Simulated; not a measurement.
# LaS (rocksalt): exact exchange against the cheap answer (a further series), part 3 of 3

How far do hybrid functionals move LaS (rocksalt) from its cheap description, and at what price?

DFT at several levels, plane waves, PAW.

## 4. HSE06 form (screening 0.6 Å⁻¹)

File input.yaml:

```yaml
crystal:
  lattice:
    - [0.0, 2.9210009391, 2.9210009391]
    - [2.9210009391, 0.0, 2.9210009391]
    - [2.9210009391, 2.9210009391, 0.0]
  atoms:
    - { symbol: La, position: [0.5, 0.5, 0.5] }
    - { symbol: S, position: [0.0, 0.0, 0.0] }
basis:
  ecutwfc: 420
  ecutrho_ratio: 4
kpoints:
  mp_grid: { grid: [6, 6, 6] }
hamiltonian:
  xc: { preset: hse06, exx: { coeff: 0.25, omega: 0.6 } }
scf:
  occupations: { method: gaussian, width: 0.05 }
  n_extra_bands: 9
output:
  forces: true
  stress: true
  eigenvalues: true
  populations: true
  hubbard: { sites: [{ species: La, l: f }] }
  dos: { projected: true, de: 0.02 }
```

The run is started by

```bash
> dft run input.yaml --threads 4 --pin off --max-ram 6144MiB --backend cpu --events-out ev --progress --plain --runs-dir out
```

The log of the run:

```text
Warning: output.stress: scf.convergence.dr2_threshold = 1e-7 eV (the SCF's general default) is looser than the 2e-10 eV advised for a printed stress (1e-10 eV for each atom of the cell: 2). What an SCF threshold leaves in a stress goes as its square root, and in the free energy as the threshold itself, and one threshold admits the most on a small cell: of the crystals measured, under no hybrid functional and no lock of the moments, on runs that ended without the residual-converged pass, on stresses that held no estimate of that error, the worst erred by over 100 MPa in a component at 1e-7 eV an atom and by under 5 at 1e-10. Set scf.convergence.dr2_threshold to 2e-10 eV or tighter. The threshold is an SCF's pass mark: one that does not reach it within its budget of iterations ends unconverged, or closes short of it on a stop that the run arms, and scf.convergence.dr2_threshold's page says what that costs each kind of run
Warning: output.stress: scf.exx.energy_threshold = 1e-6 eV is looser than the 2e-8 eV advised for a stress under a hybrid functional (1e-8 eV for each atom of the cell: 2). Every SCF of the exchange loop can meet its threshold on dr2 while the loop round them stops early: no threshold on dr2 bounds what that leaves in the stress. Set scf.exx.energy_threshold to 2e-8 eV or tighter. The threshold is the loop's pass mark: a loop that does not reach it within its budget of cycles ends unconverged, and scf.exx.energy_threshold's page has the law
Warning: RAYON_NUM_THREADS=4 ignored (pool sized by the plan → 4); use --threads N
La: projections on atomic orbitals take those of the free atom [Kr 4d10] 4f0 5s2 5p6 5d1 6s2, of charge +0.00 (hamiltonian.pseudopotentials.projection_atoms); the dataset's partial waves leave at most 1.9e-5 of an orbital's norm unspanned inside its sphere
scf.n_extra_bands = 9 over 9 filled bands (N_el = 17.0): the run solves 18 bands
Engine: dft, aarch64-unknown-linux-gnu
Pseudopotentials: kind: paw
Pseudopotential: La, paw, valence charge 11, recommended cutoff 420 eV (normal), La.paw
Pseudopotential: S, paw, valence charge 6, recommended cutoff 420 eV (normal), S.paw
Functional definition: unnamed
  parameter a_1 = 0.25
  parameter omega_1 = 0.6/angstrom
  exchange = pbe_x + (-a_1)*pbe_x_sr(omega_1) + a_1*exact_x_sr(omega_1)
  correlation = pbe_c
Crystal: 2 atoms, lattice volume = 49.845 Å³
Basis set: ecut = 420 eV, 941 PW (Γ), exchange–correlation on 60×60×60 points (8 copies of the dense FFT grid, shifted against one another)
Bands: 18, of which v1, the nominal top of the filled ones, is band 9 counted from 1 (8 counted from 0)
Symmetry: 48 space group operations
Space group: Fm-3m (ITA 225), of the structure as read, at distance tolerance 3.7e-5 Å
k-points: 16 of 216
Non-local potential: La, projectors of the file, l = 0: 3, l = 1: 2, l = 2: 2, l = 3: 3
Non-local potential: S, projectors of the file, l = 0: 2, l = 1: 2, l = 2: 2
PAW form: soft (Blöchl's): semilocal exchange-correlation on the pseudo side does not see the compensation charge
PAW frozen core: La, regenerated for the run's functional, and the local potential with it (the file was generated under x = pbe(κ = 0.804, μ = 0.2195149727645171), c = pbe(β = 0.06672455060314922))
PAW frozen core: S, regenerated for the run's functional, and the local potential with it (the file was generated under x = pbe(κ = 0.804, μ = 0.2195149727645171), c = pbe(β = 0.06672455060314922))
PAW one-centre angular grid: La, 590 points (default); XC on 96 Gauss nodes
PAW one-centre angular grid: S, 110 points (default); XC on 64 Gauss nodes
Initial density: superposition of atomic densities (neutral atoms: chi_scale 0, normalization atom), corrected by the library's trained network
Initial wavefunctions: pseudopotential atomic-orbital guess
Functional: x = pbe(κ = 0.804, μ = 0.2195149727645171), c = pbe(β = 0.06672455060314922), warm-up for x = pbe(κ = 0.804, μ = 0.2195149727645171) + 0.25 (exact − pbe) at short range (hse, ω = 0.6 Å⁻¹), c = pbe(β = 0.06672455060314922)
SCF iter   1: F=—  HF=-7156.517988 eV  |F-HF|=—  |Δ(HF+E_count)|=         —  Δρ=1.69e-3  dr2=1.27e-3  ethr=1.77e-3  ⟨swp⟩=5.9  Hψ=1294  notcnv=0
preconditioner: auto → none  [insulator: Δε(μ)=0.466 eV  Ē_g=12.397 eV  σ=0.050 eV  W_gap=0.51  n_scr=14 (ndim 8)  ℏωp=20.4 eV  f_vac=0.000  D(μ)=2.15/eV (n_scr^D=14)]
iter 2 solved again at ethr=7.36e-7 eV; its pass at ethr=7.45e-6 eV (dr2=1.25e-4 eV) is discarded
SCF iter   2: F=—  HF=-7156.518267 eV  |F-HF|=—  |Δ(HF+E_count)|=   2.78e-4  Δρ=6.08e-4  dr2=1.29e-4  ethr=7.36e-7  ⟨swp⟩=2.0  Hψ=1303  notcnv=0
SCF iter   3: F=—  HF=-7156.518346 eV  |F-HF|=—  |Δ(HF+E_count)|=   7.92e-5  Δρ=2.71e-4  dr2=2.87e-5  ethr=7.36e-7  ⟨swp⟩=3.8  Hψ=525  notcnv=0
SCF iter   4: F=—  HF=-7156.518361 eV  |F-HF|=—  |Δ(HF+E_count)|=   1.49e-5  Δρ=1.21e-4  dr2=2.23e-6  ethr=1.69e-7  ⟨swp⟩=3.4  Hψ=497  notcnv=0
SCF iter   5: F=—  HF=-7156.518370 eV  |F-HF|=—  |Δ(HF+E_count)|=   9.57e-6  Δρ=3.69e-5  dr2=1.16e-6  ethr=1.31e-8  ⟨swp⟩=4.4  Hψ=636  notcnv=0
SCF iter   6: F=—  HF=-7156.518370 eV  |F-HF|=—  |Δ(HF+E_count)|=   3.37e-7  Δρ=1.03e-5  dr2=7.86e-8  ethr=6.82e-9  ⟨swp⟩=3.1  Hψ=473  notcnv=0
SCF iter   7: F=—  HF=-7156.518370 eV  |F-HF|=—  |Δ(HF+E_count)|=  6.91e-10  Δρ=2.34e-6  dr2=5.25e-9  ethr=4.62e-10  ⟨swp⟩=4.7  Hψ=588  notcnv=0
SCF iter   8: F=-7156.518370 eV  HF=-7156.518370 eV  |F-HF|=2.05e-10  |Δ(HF+E_count)|=   1.36e-9  Δρ=5.79e-7  dr2=2.35e-10  ethr=3.09e-11  ⟨swp⟩=3.4  Hψ=524  notcnv=0
SCF 1 converged in 8 iterations: F = -7156.518370 eV  dr2 = 2.35e-10
Initial density: handed on by an earlier stage of this run
Initial wavefunctions: those handed on with the density
Functional: x = pbe(κ = 0.804, μ = 0.2195149727645171) + 0.25 (exact − pbe) at short range (hse, ω = 0.6 Å⁻¹), c = pbe(β = 0.06672455060314922)
Exchange kernel: α = 0.2500, screened, ω = 0.6000 Å⁻¹, Wigner–Seitz truncation, v(0) = 125.6606 eV·Å³, q-mesh 6×6×6, nearest image of the exchange supercell L = 24.79 Å, pair-density grid 15×15×15, without the augmentation charges, whose exchange is taken in its separable form by FFT convolution over the k-point mesh (sized by the pseudopotential files, 24×24×24 at the most), smooth part of the exact exchange by density-matrix convolution
Frozen-core exchange: fock
iter 1 solved again at ethr=1.89e-4 eV; its pass at ethr=1.00e-1 eV (dr2=3.22e-2 eV) is discarded
SCF iter   1: F=—  HF=-7161.519516 eV  |F-HF|=—  |Δ(HF+E_count)|=         —  Δρ=7.14e-3  dr2=4.17e-2  ethr=1.89e-4  ⟨swp⟩=6.6  Hψ=1703  notcnv=0
preconditioner: auto → none  [insulator: Δε(μ)=0.061 eV  Ē_g=14.194 eV  σ=0.050 eV  W_gap=0.55  n_scr=14 (ndim 8)  ℏωp=20.4 eV  f_vac=0.000  D(μ)=1.33/eV (n_scr^D=14)]
SCF iter   2: F=—  HF=-7161.501749 eV  |F-HF|=—  |Δ(HF+E_count)|=   1.78e-2  Δρ=2.21e-3  dr2=2.69e-3  ethr=1.89e-4  ⟨swp⟩=4.9  Hψ=1022  notcnv=0
SCF iter   3: F=—  HF=-7161.502766 eV  |F-HF|=—  |Δ(HF+E_count)|=   1.02e-3  Δρ=8.46e-4  dr2=2.18e-4  ethr=1.53e-5  ⟨swp⟩=5.1  Hψ=803  notcnv=0  defer=1
SCF iter   4: F=—  HF=-7161.502695 eV  |F-HF|=—  |Δ(HF+E_count)|=   7.06e-5  Δρ=3.62e-4  dr2=3.13e-5  ethr=1.25e-6  ⟨swp⟩=3.2  Hψ=631  notcnv=0
SCF iter   5: F=—  HF=-7161.502699 eV  |F-HF|=—  |Δ(HF+E_count)|=   3.48e-6  Δρ=8.82e-5  dr2=1.74e-5  ethr=1.56e-7  ⟨swp⟩=3.6  Hψ=510  notcnv=0
SCF iter   6: F=—  HF=-7161.502805 eV  |F-HF|=—  |Δ(HF+E_count)|=   1.07e-4  Δρ=1.42e-4  dr2=1.86e-5  ethr=4.11e-8  ⟨swp⟩=5.1  Hψ=903  notcnv=0
SCF iter   7: F=-7161.502799 eV  HF=-7161.502799 eV  |F-HF|=1.59e-7  |Δ(HF+E_count)|=   6.37e-6  Δρ=1.47e-5  dr2=4.36e-7  ethr=4.11e-8  ⟨swp⟩=3.9  Hψ=543  notcnv=0
SCF 2 stopped early in 7 iterations: F = -7161.502799 eV  dr2 = 4.36e-7
hybrid outer 1: dexx = +2.036e-3 eV, tail = 5.79e-6 eV
Exchange kernel: α = 0.2500, screened, ω = 0.6000 Å⁻¹, Wigner–Seitz truncation, v(0) = 125.6606 eV·Å³, q-mesh 6×6×6, nearest image of the exchange supercell L = 24.79 Å, pair-density grid 15×15×15, without the augmentation charges, whose exchange is taken in its separable form by FFT convolution over the k-point mesh (sized by the pseudopotential files, 24×24×24 at the most), smooth part of the exact exchange by density-matrix convolution
Frozen-core exchange: fock
SCF iter   1: F=—  HF=-7161.502658 eV  |F-HF|=—  |Δ(HF+E_count)|=         —  Δρ=1.87e-5  dr2=1.37e-7  ethr=1.70e-7  ⟨swp⟩=6.2  Hψ=996  notcnv=0
preconditioner: auto → none  [insulator: Δε(μ)=0.063 eV  Ē_g=13.961 eV  σ=0.050 eV  W_gap=0.57  n_scr=14 (ndim 8)  ℏωp=20.4 eV  f_vac=0.000  D(μ)=1.31/eV (n_scr^D=14)]
SCF iter   2: F=—  HF=-7161.502658 eV  |F-HF|=—  |Δ(HF+E_count)|=   5.05e-8  Δρ=7.83e-6  dr2=2.72e-8  ethr=5.68e-10  ⟨swp⟩=4.1  Hψ=578  notcnv=0
SCF iter   3: F=-7161.502658 eV  HF=-7161.502658 eV  |F-HF|=3.27e-9  |Δ(HF+E_count)|=   1.01e-7  Δρ=2.36e-6  dr2=4.32e-9  ethr=9.78e-11  ⟨swp⟩=5.2  Hψ=898  notcnv=0
SCF 3 converged in 3 iterations: F = -7161.502658 eV  dr2 = 4.32e-9
  Residual-converged pass: ⟨swp⟩=3.0  Hψ=486  notcnv=0  max |occ|·‖R‖ = 2.3e-6 eV (tolerance 2.4e-6 eV)  dr2=4.35e-9  dr2_onsite=1.04e-10  max |Δocc| = 3.1e-11
hybrid outer 2: dexx = +1.066e-7 eV, tail = 9.35e-9 eV, Δε = 9.47e-4 eV (about 4.48e-5 eV left of the loop's levels)
hybrid SCF converged: 2 outer / 10 inner (+8 warm-up), last move |dexx| = 1.07e-7 eV, tail = 9.35e-9 eV
Stability not checked: this state was not tested for a lower state beside it, because the functional holds exact exchange (a hybrid, or Hartree-Fock), whose exchange loop this test does not read (fock_operator; see scf.lower_state_search)
Free energy (F): -7161.502658 eV
Frozen-core exchange: fock
Harris-Foulkes:  -7161.502658 eV  (|F-HF|=3.27e-9)
Internal energy: -7161.501021 eV  (E = F + TS)
E sigma→0 (E₀):  -7161.501840 eV
Entropy (-TS):   -0.001637 eV (-0.819 meV/atom)
Fermi energy:    12.127184 eV
--- Per-component energies (eV) ---
  E_band       = -32.926481
  E_kinetic    = 301.305340
  E_local      = -382.868897  (includes V_loc(G=0)·N_el)
  E_nonlocal   = 122.223367
  E_hartree    = 121.954880
  E_xc         = -204.980536
  E_vxc        = -201.953061  (∫ρ·V_xc dr)
  E_exx        = -22.809409  (= α·E_x^exact, valence–valence)
  E_paw        = -6031.654413  (= ΣΔE_a)
  E_vpaw       = -69.924401  (= ΣTr[D̂ρ^β])
  E_aug_tail   = 0.000002  (compensation charges beyond the density's cutoff)
  E_ewald      = -1064.405191
  E_core_change = -0.266162  (= ΣΔE_core)
  E_smearing   = -0.001637  (= −TS)
  E_closure    = -0.000000  (closes the sum)
  Σ components = -7161.502658   (vs F -7161.502658, Δ=0.00e0)
--- Forces (eV/Å), atoms counted from 1 ---
  atom   1  La     0.00000000     0.00000000    -0.00000000
  atom   2  S     -0.00000000     0.00000000    -0.00000000
  max |Σ_I F_I| component: 9.66e-30 eV/Å
--- Stress (GPa, compression-positive) ---
        1.091787       0.000000       0.000000
       -0.000000       1.091787      -0.000000
       -0.000000      -0.000000       1.091787
  P = ⅓ Tr σ = 1.0918 GPa (10.918 kbar)
--- Band table (eV; the first three rows and the last of 16) ---
  k-point 0: bands = ["-23.1703", "-5.7360", "-5.7360", "-5.7360", "-3.0924", "8.3459", "8.3459", "8.3459", "12.0649", "12.0649", "12.0649", "13.0890", "13.0890", "13.5428", "14.2900", "15.3696", "15.3696", "15.3696"]
  k-point 1: bands = ["-23.1489", "-6.1782", "-5.7500", "-5.7500", "-2.5810", "7.4894", "7.8138", "7.8138", "12.1140", "12.5178", "12.5178", "13.9582", "13.9582", "14.6487", "14.7322", "15.3749", "15.3804", "15.3804"]
  k-point 2: bands = ["-23.1057", "-6.8171", "-5.7774", "-5.7774", "-1.7861", "6.2363", "7.0541", "7.0541", "12.7351", "13.6524", "13.6524", "14.9249", "14.9249", "15.1644", "15.3583", "15.3583", "15.3855", "15.5306"]
  k-point 15: bands = ["-23.0577", "-6.3571", "-6.2290", "-6.1378", "-2.5113", "7.1138", "7.7926", "7.8933", "11.3227", "13.8062", "14.8554", "14.9205", "15.0129", "15.0758", "15.2501", "15.6401", "15.8582", "15.8839"]
--- Löwdin populations: 2 sites ---
  site symbol       q [e]
     0     La     10.7401
     1      S      6.1989
  spilling = 0.003590 (of n_electrons = 17.000000)
--- Occupation matrices: 1 shell (Löwdin-built; ε = 2.00e-2, provisional) ---
  La0 f_4F: site group Oh (m-3m)
  La0 f_4F -      Tr n = 0.0889  λ = 0.008 0.008 0.008 0.008 0.019 0.019 0.019  [7× z3 0.14 (T1u 0.43) T1u(0.43)]
  Tr n, λ and their labels are of the run-group-symmetrised matrices; stabiliser: 96 of 96 elements of G0×{1,Θ} (closed), max defect 8.2e-17 at τ = 4.2e-3
```

Wall time 16 s (4 threads of Arm Neoverse V1, shared host); peak memory 1.6 GiB.

This gives: volume 24.923 Å³/atom, pressure 1.09 GPa, no gap.

Counts of states by energy window, in eV from the Fermi level:

| from | to | total | La 4f | La 5d | S 3p |
| --- | --- | --- | --- | --- | --- |
| -7 | -6 | 0.07 | 0.00 | 0.02 | 0.04 |
| -6 | -5 | 2.10 | 0.02 | 0.43 | 1.41 |
| -5 | -4 | 3.76 | 0.08 | 0.66 | 2.83 |
| -4 | -3 | 0.07 | 0.00 | 0.00 | 0.06 |
| -3 | -2 | 0.00 | 0.00 | 0.00 | 0.00 |
| -2 | -1 | 0.25 | 0.01 | 0.21 | 0.01 |
| -1 | 0 | 0.82 | 0.08 | 0.63 | 0.06 |
| 0 | 1 | 1.14 | 0.19 | 0.77 | 0.07 |
| 1 | 2 | 1.95 | 0.61 | 1.07 | 0.06 |

The projection uses the shells of the potentials' files: it has no valence p orbitals on La, so such weight is missing from the shares.

## 5. The sweep

The summary covers parts 1 to 3.

| level | exact exchange | gap on the mesh (eV) | change of gap (eV) | pressure (GPa) | wall time | CPU time |
| --- | --- | --- | --- | --- | --- | --- |
| PBE (earlier series) | 0.00 | metal | 0 | 1.7 | 0.54 s | 1.4 s |
| PBE0 form (fraction 0.15) | 0.15 | metal | 0 | 0.9 | 48 s | 3 min |
| HSE06 form (fraction 0.1) | 0.10 | metal | 0 | 1.2 | 16 s | 57 s |
| HSE06 form (screening 0.6 Å⁻¹) | 0.25 | metal | 0 | 1.1 | 16 s | 57 s |

Changes count from PBE. Times are on 4 threads of Arm Neoverse V1, shared host; the hybrid runs also made densities of states.

Every hybrid shown leaves the cell metallic on this mesh. The pressure spans 0.9 to 1.7 GPa, negative where a level wants a smaller cell on this coarse mesh, whose own error is in all of them. «metal» means no gap on the mesh; bands that overlap can still move apart without opening one. The median run with exact exchange took 40 times the CPU time of the cheap one. Gaps are over this coarse mesh alone, and total energies of different levels can't be compared. Spin polarisation wasn't allowed in this run. The program warned that the SCF threshold is loose for the stress of this hybrid run. For a metal under a hybrid functional this mesh is coarse.
